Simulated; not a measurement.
A crystal relaxed with r2SCAN has space group Pmc2_1 (No. 26) and a = 3.918 Å, b = 6.782 Å, c = 6.457 Å.

| atom | site | x | y | z |
| --- | --- | --- | --- | --- |
| Xx | 2a | 0.0000 | 0.6647 | 0.0004 |
| As | 2b | 0.5000 | 0.1683 | 0.0007 |
| Ga | 2a | 0.0000 | 0.6598 | 0.3682 |
| Ga | 2b | 0.5000 | 0.1738 | 0.3807 |

r2SCAN gives a direct gap of 1.36 eV at Γ. With PBE the gap is 0.99 eV and direct, at Γ. Meshes: r2SCAN 6×4×4, PBE 6×4×4. r2SCAN's ε∞ is 9.9 along x and y, 10.3 along z.

Q: Which element is Xx?
A. P
B. Bi
C. Sb
D. N

A: A. Xx is P: an ordered 8-atom cell of Ga₂AsP on the wurtzite lattice (Pmc2_1). P is surrounded by 4 Ga at 2.36–2.37 Å; As is surrounded by 4 Ga at 2.44–2.45 Å; Ga is surrounded by 2 P at 2.36–2.37 Å and 2 As at 2.44 Å; Ga is surrounded by 2 P at 2.37 Å and 2 As at 2.45 Å.

The cell comes from a prototype generator: it can be a known phase or a hypothetical one. Spin polarisation is off.

Spin-orbit coupling is left out.

For a response run the program warns that the ground state's bands aren't all converged, so ε∞ carries an extra error.

Cost: 5 timed runs behind this (inputs of 8 atoms) took 26 s to 3.3 min of wall time each (median 86 s), on 2 threads of AMD EPYC 7R13 (Zen 3), plus one NVIDIA H100 GPU for one of the runs. The hosts were shared, so the times are rough. The program was a development build.
